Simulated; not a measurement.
NaSrAl, all-electron reference calculation

Cell: artificial NaSrAl in a rock-salt lattice with a pair of atoms on one site, one site taken by a third element, strained and with atoms displaced, one atom being moved towards a neighbour.

Method: DFT, PBE, all-electron full-potential LAPW, scalar-relativistic valence, Dirac core shells, point nucleus in a development build. k-points 2×2×2 (half-step shift), Fermi–Dirac smearing of 0.15 eV. The mesh is coarse, so the numbers hold for this sampling and aren't converged over the zone. For a metal, stress, forces and moments on so few k-points can be far from the converged ones. On this fcc-type cell the shift lowers the mesh's symmetry. No spin polarisation.

Extended XYZ with forces in eV/Å (pressure in GPa):

```xyz
3
Lattice="-4.2070 0.2033 4.1438 -0.0331 4.1455 4.3140 -4.2497 4.0180 0.1607" Properties=species:S:1:pos:R:3:forces:R:3 pbc="T T T" pressure=0.58
Na   -5.2568    5.9813    7.6159    0.1224   -0.5232   -0.2975
Sr   -8.8070    9.2758   11.1269    0.9535   -0.5413   -0.7965
Al  -10.3868   11.0780   12.7107   -1.0759    1.0644    1.0941
```

Stress (GPa; xx, yy, zz, yz, xz, xy; compression positive): -0.02, 1.71, 0.04, 1.61, -1.39, -1.60.
